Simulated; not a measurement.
# Ga2AsP: what a guessed cell relaxes into

Where does this trial cell of Ga2AsP go when cell and atoms are let free?

Computed with an electronic-structure code (DFT PBE, scalar-relativistic, plane waves, PAW, unless a step's input says otherwise).

## (1) Starting point

The structure is trigonal, space group P3m1 (No. 156). The conventional cell has a = 3.842 Å, b = 3.842 Å, c = 6.336 Å, α = 90.00°, β = 90.00°, γ = 120.00°. Ga (site symmetry 3m) is surrounded by 3 P at 2.36 Å and 1 As at 2.37 Å. Ga (site symmetry 3m) has 3 As at 2.36 Å and 1 P at 2.37 Å as nearest neighbours. Around P (site symmetry 3m) lie 4 Ga at 2.36 to 2.37 Å. As (site symmetry 3m) is surrounded by 4 Ga at 2.36 to 2.37 Å.

As a file:

```
CELL_PARAMETERS angstrom
3.84208 0.00000 0.00000
-1.92104 3.32734 0.00000
0.00000 0.00000 6.33624
ATOMIC_POSITIONS crystal
Ga 0.33333 0.66667 0.99998
Ga 0.66667 0.33333 0.49998
P 0.66667 0.33333 0.87402
As 0.33333 0.66667 0.37402
```

The start is an ordering of an alloy on its end members' structure types: elements ordered on the sites of the GaAs type, As/P on As (P3m1, No. 156).

## (2) Probe: one point on a coarse mesh

input.yaml reads:

```yaml
crystal:
  lattice:
    - [3.84208086, 0.0, 0.0]
    - [-1.92104043, 3.32733963, 0.0]
    - [0.0, 0.0, 6.33624427]
  atoms:
    - { symbol: Ga, position: [0.33333333, 0.66666667, 0.99998409] }
    - { symbol: Ga, position: [0.66666667, 0.33333333, 0.49998409] }
    - { symbol: P, position: [0.66666667, 0.33333333, 0.8740159] }
    - { symbol: As, position: [0.33333333, 0.66666667, 0.3740159] }
basis:
  ecutwfc: 420
kpoints:
  mp_grid: { grid: [6, 6, 4] }
hamiltonian:
  xc: pbe
scf:
  occupations: { method: gaussian, width: 0.1 }
  lower_state_search: "off"
output:
  forces: true
  stress: true
  eigenvalues: true
```

Run with:

```
dft run input.yaml --threads 1 --pin off --max-ram 2560MiB --backend cpu --events-out ev --progress --plain --runs-dir out
```

Output, cut to the lines that bear on the results:

```text
[...]
SCF converged after 7 iterations
Free energy (F): -13179.096735 eV
[...]
E sigma→0 (E₀):  -13179.096735 eV
Fermi energy:    9.125377 eV
[...]
--- Forces (eV/Å), atoms counted from 1 ---
  atom   1  Ga     0.00000000    -0.00000000    -0.70534931
  atom   2  Ga    -0.00000000     0.00000000     0.78416138
  atom   3  P     -0.00000000     0.00000000    -0.06410638
  atom   4  As     0.00000000    -0.00000000    -0.01470152
[...]
--- Stress (GPa, compression-positive) ---
        8.212679       0.000000       0.000000
        0.000000       8.212679      -0.000000
        0.000000      -0.000000       7.875134
  P = ⅓ Tr σ = 8.1002 GPa (81.002 kbar)
--- Band table (eV; the first three rows and the last of 24) ---
  k-point 0: bands = ["-26.7001", "-26.6943", "-26.6943", "-26.6810", "-26.6810", "-6.4723", "-6.3840", "-6.3840", "-6.3564", "-6.3107", "-6.3107", "-6.2796", "-6.2796", "-6.2276", "-6.2276", "-4.6665", "-2.4872", "1.4548", "7.1722", "7.1722", "8.3246", "8.5420", "8.5420", "9.7029", [...]
[...]
```

Wall time 6.2 s (1 thread of AMD EPYC 7R43 (Zen 3), shared host); peak memory 0.39 GiB.

Read-out: pressure 8.1 GPa, largest force 0.78 eV/Å, gap on this mesh 1.16 eV. A cheap, loose relaxation comes first.

## (3) Coarse relaxation

Changes to input.yaml since step 2:

```diff
@@ -23 +23,6 @@
   eigenvalues: true
+relax:
+  adjacent_minimum: "off"
+  f_tol: 0.04
+  max_steps: 70
+  cell: { stress_tol: 0.4 }
```

Run with:

```
dft run input.yaml --threads 1 --pin off --max-ram 2560MiB --backend cpu --events-out ev --progress --plain --runs-dir out
```

Output:

```text
Warning: RAYON_NUM_THREADS=1 ignored (pool sized by the plan → 1); use --threads N
Engine: dft, x86_64-unknown-linux-gnu
Pseudopotentials: kind: paw
Pseudopotential: Ga, paw, valence charge 13, recommended cutoff 420 eV (normal), Ga.paw
Pseudopotential: P, paw, valence charge 5, recommended cutoff 420 eV (normal), P.paw
Pseudopotential: As, paw, valence charge 15, recommended cutoff 420 eV (normal), As.paw
Functional definition: PBE
  parameter kappa = 0.804
  parameter beta = 0.06672455060314922
  exchange = pbe_x(kappa = kappa, mu = beta*pi^2/3)
  correlation = pbe_c(beta = beta)
Crystal: 4 atoms, lattice volume = 81.002 Å³
Basis set: ecut = 420 eV, 1581 PW (Γ), exchange–correlation on 54×54×90 points (8 copies of the dense FFT grid, shifted against one another)
Bands: 28, of which v1, the nominal top of the filled ones, is band 23 counted from 1 (22 counted from 0)
Symmetry: 6 space group operations
Space group: P3m1 (ITA 156), of the structure as read, at distance tolerance 4.3e-5 Å
k-points: 24 of 144 (time reversal used)
Non-local potential: Ga, projectors of the file, l = 0: 2, l = 1: 2, l = 2: 3, l = 3: 1
Non-local potential: P, projectors of the file, l = 0: 2, l = 1: 2, l = 2: 2
Non-local potential: As, projectors of the file, l = 0: 2, l = 1: 2, l = 2: 3, l = 3: 1
PAW form: soft (Blöchl's): semilocal exchange-correlation on the pseudo side does not see the compensation charge
PAW one-centre angular grid: Ga, 590 points (default); XC on 64 Gauss nodes
PAW one-centre angular grid: P, 110 points (default); XC on 64 Gauss nodes
PAW one-centre angular grid: As, 590 points (default); XC on 64 Gauss nodes
Initial density: superposition of atomic densities (neutral atoms: chi_scale 0, normalization atom), corrected by the library's trained network
Initial wavefunctions: pseudopotential atomic-orbital guess
Functional: x = pbe(κ = 0.804, μ = 0.2195149727645171), c = pbe(β = 0.06672455060314922)
SCF iter   1: F=—  HF=-13179.099799 eV  |F-HF|=—  |Δ(HF+E_count)|=         —  Δρ=1.49e-3  dr2=2.60e-3  ethr=1.77e-3  ⟨swp⟩=6.5  Hψ=3003  notcnv=0
preconditioner: auto → Resta (q_TF=auto, 2.483 Å⁻¹)  ε∞=3.9  [insulator: Δε(μ)=1.156 eV  Ē_g=14.497 eV  σ=0.100 eV  W_gap=1.00  n_scr=22 (ndim 8)  ℏωp=24.8 eV  f_vac=0.039  D(μ)=0.00/eV (n_scr^D=0)  ε∞_Penn≈3.9]
SCF iter   2: F=—  HF=-13179.096848 eV  |F-HF|=—  |Δ(HF+E_count)|=   2.95e-3  Δρ=9.25e-4  dr2=5.67e-4  ethr=5.66e-6  ⟨swp⟩=2.5  Hψ=1333  notcnv=0  defer=2
SCF iter   3: F=—  HF=-13179.096678 eV  |F-HF|=—  |Δ(HF+E_count)|=   1.71e-4  Δρ=3.81e-4  dr2=1.67e-4  ethr=1.23e-6  ⟨swp⟩=2.1  Hψ=935  notcnv=0  defer=2
SCF iter   4: F=—  HF=-13179.096713 eV  |F-HF|=—  |Δ(HF+E_count)|=   3.49e-5  Δρ=1.81e-4  dr2=4.28e-5  ethr=3.63e-7  ⟨swp⟩=2.0  Hψ=774  notcnv=0  defer=2
SCF iter   5: F=—  HF=-13179.096733 eV  |F-HF|=—  |Δ(HF+E_count)|=   2.06e-5  Δρ=7.00e-5  dr2=4.34e-6  ethr=9.32e-8  ⟨swp⟩=2.0  Hψ=844  notcnv=0  defer=2
SCF iter   6: F=—  HF=-13179.096735 eV  |F-HF|=—  |Δ(HF+E_count)|=   2.13e-6  Δρ=1.78e-5  dr2=2.48e-7  ethr=9.44e-9  ⟨swp⟩=2.0  Hψ=1064  notcnv=0  defer=2
SCF iter   7: F=-13179.096735 eV  HF=-13179.096735 eV  |F-HF|=1.90e-8  |Δ(HF+E_count)|=   4.99e-8  Δρ=5.22e-6  dr2=2.32e-8  ethr=2.17e-10  ⟨swp⟩=9.4  Hψ=3498  notcnv=0
SCF 1 converged in 7 iterations: F = -13179.096735 eV  dr2 = 2.32e-8
relax step   1: F+E_penalty+E_count = -13179.09673530 eV  Δ(F+E_penalty+E_count) = +0.000e0 eV  max|allowed force component| = 7.842e-1 eV/Å  Δτ_max = 0.0000 Å  P = +8.100 GPa  Ω = 81.002 Å³  (7 SCF iters, dr2 threshold 1.00e-7 eV, accepted)
Crystal: 4 atoms, lattice volume = 86.765 Å³
Basis set: ecut = 420 eV, 1713 PW (Γ), exchange–correlation on 54×54×90 points (8 copies of the dense FFT grid, shifted against one another)
Initial density: handed on by an earlier stage of this run
Initial wavefunctions: those handed on with the density
iter 1 solved again at ethr=5.99e-5 eV; its pass at ethr=3.10e-3 eV (dr2=2.76e-2 eV) is discarded
SCF iter   1: F=—  HF=-13179.305609 eV  |F-HF|=—  |Δ(HF+E_count)|=         —  Δρ=5.58e-3  dr2=2.80e-2  ethr=5.99e-5  ⟨swp⟩=2.3  Hψ=4079  notcnv=0
preconditioner: auto → Resta (q_TF=auto, 2.454 Å⁻¹)  ε∞=3.8  [insulator: Δε(μ)=0.910 eV  Ē_g=14.212 eV  σ=0.100 eV  W_gap=1.00  n_scr=22 (ndim 8)  ℏωp=23.9 eV  f_vac=0.061  D(μ)=0.00/eV (n_scr^D=0)  ε∞_Penn≈3.8]
SCF iter   2: F=—  HF=-13179.301038 eV  |F-HF|=—  |Δ(HF+E_count)|=   4.57e-3  Δρ=3.00e-3  dr2=7.86e-3  ethr=5.99e-5  ⟨swp⟩=2.0  Hψ=752  notcnv=0
SCF iter   3: F=—  HF=-13179.300678 eV  |F-HF|=—  |Δ(HF+E_count)|=   3.60e-4  Δρ=6.58e-4  dr2=5.27e-4  ethr=1.71e-5  ⟨swp⟩=2.0  Hψ=944  notcnv=0
SCF iter   4: F=—  HF=-13179.300873 eV  |F-HF|=—  |Δ(HF+E_count)|=   1.95e-4  Δρ=4.38e-4  dr2=1.63e-4  ethr=1.15e-6  ⟨swp⟩=2.0  Hψ=1084  notcnv=0
SCF iter   5: F=—  HF=-13179.300844 eV  |F-HF|=—  |Δ(HF+E_count)|=   2.98e-5  Δρ=1.31e-4  dr2=1.66e-5  ethr=3.55e-7  ⟨swp⟩=2.0  Hψ=1080  notcnv=0
SCF iter   6: F=—  HF=-13179.300869 eV  |F-HF|=—  |Δ(HF+E_count)|=   2.55e-5  Δρ=3.12e-5  dr2=1.27e-6  ethr=3.60e-8  ⟨swp⟩=2.0  Hψ=984  notcnv=0
SCF iter   7: F=-13179.300871 eV  HF=-13179.300871 eV  |F-HF|=4.61e-8  |Δ(HF+E_count)|=   2.08e-6  Δρ=1.06e-5  dr2=9.83e-8  ethr=8.70e-10  ⟨swp⟩=8.3  Hψ=3452  notcnv=0
SCF 2 converged in 7 iterations: F = -13179.300871 eV  dr2 = 9.83e-8
relax step   2: F+E_penalty+E_count = -13179.30087124 eV  Δ(F+E_penalty+E_count) = -2.041e-1 eV  max|allowed force component| = 9.870e-2 eV/Å  Δτ_max = 0.0476 Å  P = +1.774 GPa  Ω = 86.765 Å³  energy of the carried Pulay correction = -1.466e-3 eV  (7 SCF iters, dr2 threshold 4.00e-7 eV, accepted)
Crystal: 4 atoms, lattice volume = 88.631 Å³
Basis set: ecut = 420 eV, 1761 PW (Γ), exchange–correlation on 54×54×90 points (8 copies of the dense FFT grid, shifted against one another)
iter 1 solved again at ethr=2.38e-6 eV; its pass at ethr=3.10e-3 eV (dr2=1.09e-3 eV) is discarded
SCF iter   1: F=—  HF=-13179.312437 eV  |F-HF|=—  |Δ(HF+E_count)|=         —  Δρ=9.57e-4  dr2=1.02e-3  ethr=2.38e-6  ⟨swp⟩=2.6  Hψ=3856  notcnv=0
preconditioner: auto → Resta (q_TF=auto, 2.446 Å⁻¹)  ε∞=3.8  [insulator: Δε(μ)=0.742 eV  Ē_g=14.119 eV  σ=0.100 eV  W_gap=1.00  n_scr=22 (ndim 8)  ℏωp=23.7 eV  f_vac=0.054  D(μ)=0.00/eV (n_scr^D=0)  ε∞_Penn≈3.8]
SCF iter   2: F=—  HF=-13179.312329 eV  |F-HF|=—  |Δ(HF+E_count)|=   1.09e-4  Δρ=5.65e-4  dr2=3.70e-4  ethr=2.22e-6  ⟨swp⟩=1.2  Hψ=676  notcnv=0
SCF iter   3: F=—  HF=-13179.312362 eV  |F-HF|=—  |Δ(HF+E_count)|=   3.38e-5  Δρ=1.07e-4  dr2=1.60e-5  ethr=8.05e-7  ⟨swp⟩=2.0  Hψ=858  notcnv=0
SCF iter   4: F=—  HF=-13179.312377 eV  |F-HF|=—  |Δ(HF+E_count)|=   1.52e-5  Δρ=5.15e-5  dr2=3.22e-6  ethr=3.48e-8  ⟨swp⟩=2.0  Hψ=1224  notcnv=0
SCF iter   5: F=—  HF=-13179.312379 eV  |F-HF|=—  |Δ(HF+E_count)|=   1.88e-6  Δρ=2.38e-5  dr2=5.77e-7  ethr=7.01e-9  ⟨swp⟩=2.0  Hψ=1224  notcnv=0
SCF iter   6: F=-13179.312381 eV  HF=-13179.312381 eV  |F-HF|=5.63e-8  |Δ(HF+E_count)|=   1.21e-6  Δρ=1.08e-5  dr2=9.58e-8  ethr=8.70e-10  ⟨swp⟩=7.5  Hψ=3439  notcnv=0
SCF 3 converged in 6 iterations: F = -13179.312381 eV  dr2 = 9.58e-8
relax step   3: F+E_penalty+E_count = -13179.31238053 eV  Δ(F+E_penalty+E_count) = -1.151e-2 eV  max|allowed force component| = 2.862e-2 eV/Å  Δτ_max = 0.0086 Å  P = +0.226 GPa  Ω = 88.631 Å³  energy of the carried Pulay correction = -1.919e-3 eV  (6 SCF iters, dr2 threshold 4.00e-7 eV, accepted)
Initial wavefunctions: pseudopotential atomic-orbital guess (no wavefunctions were taken with the density)
iter 1 solved again at ethr=4.65e-7 eV; its pass at ethr=3.10e-3 eV (dr2=2.14e-4 eV) is discarded
SCF iter   1: F=—  HF=-13179.302538 eV  |F-HF|=—  |Δ(HF+E_count)|=         —  Δρ=8.34e-4  dr2=1.89e-5  ethr=4.65e-7  ⟨swp⟩=3.2  Hψ=4489  notcnv=0
preconditioner: auto → Resta (q_TF=auto, 2.446 Å⁻¹)  ε∞=3.8  [insulator: Δε(μ)=0.745 eV  Ē_g=14.123 eV  σ=0.100 eV  W_gap=1.00  n_scr=22 (ndim 8)  ℏωp=23.7 eV  f_vac=0.050  D(μ)=0.00/eV (n_scr^D=0)  ε∞_Penn≈3.8]
SCF iter   2: F=—  HF=-13179.311423 eV  |F-HF|=—  |Δ(HF+E_count)|=   8.88e-3  Δρ=4.24e-4  dr2=5.09e-6  ethr=4.11e-8  ⟨swp⟩=2.0  Hψ=1116  notcnv=0
SCF iter   3: F=—  HF=-13179.314384 eV  |F-HF|=—  |Δ(HF+E_count)|=   2.96e-3  Δρ=9.73e-5  dr2=4.71e-7  ethr=1.11e-8  ⟨swp⟩=2.5  Hψ=1108  notcnv=0
SCF iter   4: F=—  HF=-13179.314543 eV  |F-HF|=—  |Δ(HF+E_count)|=   1.58e-4  Δρ=1.55e-5  dr2=1.16e-7  ethr=1.02e-9  ⟨swp⟩=2.0  Hψ=1108  notcnv=0
SCF iter   5: F=—  HF=-13179.314545 eV  |F-HF|=—  |Δ(HF+E_count)|=   1.78e-6  Δρ=4.97e-6  dr2=3.36e-8  ethr=2.53e-10  ⟨swp⟩=2.0  Hψ=1080  notcnv=0
SCF iter   6: F=—  HF=-13179.314545 eV  |F-HF|=—  |Δ(HF+E_count)|=   1.39e-7  Δρ=1.96e-6  dr2=6.91e-9  ethr=7.30e-11  ⟨swp⟩=2.0  Hψ=853  notcnv=0
SCF iter   7: F=-13179.314545 eV  HF=-13179.314545 eV  |F-HF|=4.00e-11  |Δ(HF+E_count)|=   1.93e-8  Δρ=4.82e-7  dr2=3.39e-10  ethr=5.57e-12  ⟨swp⟩=6.4  Hψ=3016  notcnv=0
SCF 4 converged in 7 iterations: F = -13179.314545 eV  dr2 = 3.39e-10
relax step   4: F+E_penalty+E_count = -13179.31454475 eV  Δ(F+E_penalty+E_count) = -2.164e-3 eV  max|allowed force component| = 2.890e-2 eV/Å  Δτ_max = 0.0000 Å  P = +0.240 GPa  Ω = 88.631 Å³  stress off target by 2.76e-1 GPa  SCF on the basis re-selected at this cell (its energy is not comparable with the rows above)  (7 SCF iters)
basis re-selected at this cell: Δ(F+E_penalty+E_count) = -2.164e-3 eV, ΔP = +0.014 GPa vs the last step (what re-selecting the basis moved, of the pressure what is left beyond the Pulay correction that the steps carried, after the strain that the cell walked since its last selection, with what the two solves' SCF thresholds leave and, on support functions, any second-order correction that the steps lacked; it is no measure of the basis error at this ecutwfc). This SCF's stress stands 2.76e-1 GPa from its target on what of the cell is left free (relax.cell.stress_tol is 4.00e-1 GPa) and its largest allowed force component is 2.89e-2 eV/Å (relax.f_tol is 4.00e-2 eV/Å): within both
SCF converged after 7 iterations
Free energy (F): -13179.314545 eV
Harris-Foulkes:  -13179.314545 eV  (|F-HF|=4.00e-11)
Internal energy: -13179.314545 eV  (E = F + TS)
E sigma→0 (E₀):  -13179.314545 eV
Fermi energy:    7.777794 eV
--- Per-component energies (eV) ---
  E_band       = -389.404079
  E_kinetic    = 403.789966
  E_local      = -6465.135963  (includes V_loc(G=0)·N_el)
  E_nonlocal   = 213.209045
  E_hartree    = 3156.805543
  E_xc         = -278.147628
  E_vxc        = -255.079821  (∫ρ·V_xc dr)
  E_paw        = -6383.307708  (= ΣΔE_a)
  E_vpaw       = -599.798283  (= ΣTr[D̂ρ^β])
  E_aug_tail   = -0.000205  (compensation charges beyond the density's cutoff)
  E_ewald      = -3826.527594
  E_smearing   = -0.000000  (= −TS)
  E_closure    = 0.000000  (closes the sum)
  Σ components = -13179.314545   (vs F -13179.314545, Δ=0.00e0)
--- Forces (eV/Å), atoms counted from 1 ---
  atom   1  Ga     0.00000000    -0.00000000    -0.02890229
  atom   2  Ga     0.00000000     0.00000000     0.02452740
  atom   3  P      0.00000000     0.00000000     0.01142620
  atom   4  As     0.00000000    -0.00000000    -0.00705051
  max |Σ_I F_I| component: 8.01e-7 eV/Å
--- Stress (GPa, compression-positive) ---
        0.276235       0.000000       0.000000
        0.000000       0.276235       0.000000
        0.000000       0.000000       0.168268
  P = ⅓ Tr σ = 0.2402 GPa (2.402 kbar)
--- Band table (eV; the first three rows and the last of 24) ---
  k-point 0: bands = ["-27.6542", "-27.6480", "-27.6480", "-27.6368", "-27.6368", "-7.5155", "-7.4606", "-7.4606", "-7.3961", "-7.3961", "-7.3475", "-7.3077", "-7.3077", "-7.2380", "-7.2380", "-5.1530", "-3.3385", "0.7601", "6.0466", "6.0466", "7.1256", "7.4018", "7.4018", "8.1448", "8.3153", "10.8615", "10.8615", "11.2851"]
  k-point 1: bands = ["-27.6542", "-27.6480", "-27.6480", "-27.6368", "-27.6368", "-7.5121", "-7.4606", "-7.4606", "-7.3963", "-7.3963", "-7.3521", "-7.3075", "-7.3075", "-7.2380", "-7.2380", "-4.9763", "-3.7376", "1.5143", "5.3610", "6.1609", "6.1609", "7.2050", "7.2050", "8.4176", "9.3721", "11.0675", "11.0675", "11.3830"]
  k-point 2: bands = ["-27.6542", "-27.6480", "-27.6480", "-27.6368", "-27.6368", "-7.5086", "-7.4606", "-7.4606", "-7.3965", "-7.3965", "-7.3568", "-7.3073", "-7.3073", "-7.2381", "-7.2381", "-4.5862", "-4.3117", "3.1049", "3.3798", "6.3322", "6.3322", "6.9567", "6.9567", "8.7603", "9.2401", "11.4303", "11.4303", "11.9029"]
  k-point 23: bands = ["-27.6533", "-27.6483", "-27.6481", "-27.6360", "-27.6360", "-7.5306", "-7.4831", "-7.4410", "-7.4004", "-7.3950", "-7.3660", "-7.2942", "-7.2868", "-7.2437", "-7.2430", "-2.8704", "-2.5728", "0.6582", "0.8477", "3.4443", "3.7196", "5.5064", "5.7731", "9.3959", "9.6701", "12.0540", "12.1356", "12.9799"]
--- Relaxed structure (3 steps of the walk, 3 accepted, 1 SCFs on fresh bases) ---
  F+E_penalty+E_count = -13179.31454475 eV   max|allowed force component| = 2.890e-2 eV/Å   (the final SCF, on the basis selected at the relaxed cell)
  cell:  # Å, volume = 88.6311 Å³
    - [3.9597286665793527, 0.0, 0.0]
    - [-1.9798643332896764, 3.429225617351201, 1.9747456833434817e-34]
    - [0.0, 3.7605031092853553e-34, 6.527164627371648]
  atoms:
    - { symbol: Ga, position: [0.33333333333333326, 0.6666666666666665, 0.9927393727450827] }
    - { symbol: Ga, position: [0.6666666666666667, 0.33333333333333337, 0.5075006831388931] }
    - { symbol: P, position: [0.6666666666666667, 0.33333333333333337, 0.8742798306258897] }
    - { symbol: As, position: [0.33333333333333326, 0.6666666666666665, 0.3734800934901346] }
```

Run time: 29 s. Hardware: 1 thread of AMD EPYC 7R43 (Zen 3), shared host; peak memory 0.41 GiB.

The steps of the relaxation:

| step | energy from step 1 (eV/cell) | largest force component (eV/Å) | pressure (GPa) | volume (Å³) |
| --- | --- | --- | --- | --- |
| 1 | 0.0000 | 0.7842 | 8.10 | 81.00 |
| 2 | -0.2041 | 0.0987 | 1.77 | 86.77 |
| 3 | -0.2156 | 0.0286 | 0.23 | 88.63 |
| 4 | -0.2178 | 0.0289 | 0.24 | 88.63 |

Step 1 is the start. Step 4 repeats the geometry before it on a plane-wave basis chosen anew for that cell, so its energy need not be comparable with the rows above.

|  | before | after | change |
| --- | --- | --- | --- |
| a (Å) | 3.842 | 3.960 | +3.1 % |
| b (Å) | 3.842 | 3.960 | +3.1 % |
| c (Å) | 6.336 | 6.527 | +3.0 % |
| volume (Å³/atom) | 20.25 | 22.16 | +9.4 % |
| shortest distance (Å) | 2.357 | 2.394 | +1.6 % |
| space group (0.01 Å) | P3m1 | P3m1 | same |

The run keeps the 6 symmetry operations of the start, so it could not have lowered the symmetry.

(Continued in part 2 of 2.)
